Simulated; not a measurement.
## Be2C: rattling a relaxed structure

It comes from a database structure that was distorted and then relaxed.

All numbers below come from DFT PBE, scalar-relativistic, plane waves, PAW. Cutoff 420 eV; k points 12×12×12 on the computed 3-atom cell (Γ-centred); Gaussian smearing, width 0.02 eV; no spin polarisation.

The cell below (3 atoms, space group Fm-3m (No. 225)) is relaxed within its symmetry.

```
CELL_PARAMETERS angstrom
0.00000 2.16427 2.16427
2.16427 0.00000 2.16427
2.16427 2.16427 0.00000
ATOMIC_POSITIONS crystal
Be 0.75000 0.75000 0.75000
Be 0.25000 0.25000 0.25000
C 0.00000 0.00000 0.00000
```

For the test a repeat of it with 6 atoms (edges 3.06, 3.06, 5.30 Å) was strained at random (σ = 1.5 % a component), the atoms were moved at random (σ = 0.15 Å), and all was relaxed again on a coarse 6×6×6 mesh (in the run’s order of axes) with 0.10 eV smearing, with no symmetry imposed.

Question: What happens?

Answer: It returns, within 1 meV/atom of the unmoved cell on that mesh and with the same symmetry when read at 0.1 Å. So it is stable against the distortions that fit this cell and that this random move excites. Modes that don't fit the cell aren't tested.

Wall-clock times, where recorded: PBE single point (6 atoms), 2.4 s; PBE cell relaxation (2 runs, 3 to 6 atoms), 4.5 to 90 s each. They ran on one thread of Intel Xeon at 2.5 GHz (Skylake/Cascade Lake). The times give a sense of scale, and aren't a controlled comparison. The hosts were shared with other jobs. The program was a development build.
